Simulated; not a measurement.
**Al5Ni3Pt2: rattling a relaxed structure**

The structure comes from a generated guess, relaxed at this level; another structure or a mixture of phases may lie lower.

These are results of an electronic-structure code, DFT PBE, scalar-relativistic, plane waves, PAW, not measurements. Cutoff 420 eV; k points 12×12×4 on the computed 10-atom cell (Γ-centred); Gaussian smearing, width 0.10 eV; no spin polarisation.

The cell below (10 atoms, space group P4/mmm (No. 123)) is relaxed within its symmetry.

```yaml
crystal:
  lattice:
    - [2.93593, 0.00000, 0.00000]
    - [0.00000, 2.93593, 0.00000]
    - [0.00000, 0.00000, 15.28863]
  atoms:
    - { symbol: Al, position: [0.00000, 0.00000, 0.77893] }
    - { symbol: Al, position: [0.00000, 0.00000, 0.00000] }
    - { symbol: Al, position: [0.00000, 0.00000, 0.22107] }
    - { symbol: Al, position: [0.00000, 0.00000, 0.40675] }
    - { symbol: Al, position: [0.00000, 0.00000, 0.59325] }
    - { symbol: Ni, position: [0.50000, 0.50000, 0.31403] }
    - { symbol: Ni, position: [0.50000, 0.50000, 0.50000] }
    - { symbol: Ni, position: [0.50000, 0.50000, 0.68597] }
    - { symbol: Pt, position: [0.50000, 0.50000, 0.88937] }
    - { symbol: Pt, position: [0.50000, 0.50000, 0.11063] }
```

For the test it was strained at random (σ = 1.5 % a component), the atoms were moved at random (σ = 0.10 Å), and all was relaxed again on a coarse 8×8×2 mesh (in the run’s order of axes) with 0.20 eV smearing, with no symmetry imposed.

These runs have no spin–orbit coupling, which can matter for Pt. Trial moments died out on the coarse mesh, so the last step has no spin; another magnetic start might hold.

Task: Does it come back?

Result: It returns, within 1 meV/atom of the unmoved cell on that mesh and with the same symmetry when read at 0.1 Å. So it is stable against the distortions that fit this cell and that this random move excites. Modes that don't fit the cell aren't tested.

Wall times with 10 atoms in the input, where recorded: PBE single point (2 runs), 4 to 8.4 s each; PBE cell relaxation (2 runs), 80 to 85 s each. They ran on 4 threads of Arm Neoverse V2. Launch command: `dft run input.yaml --threads 4 --pin off --max-ram 8192MiB --backend cpu --events-out ev --progress --plain --runs-dir out`. This isn't a like-for-like benchmark. The hosts were shared with other jobs. The program was a development build.
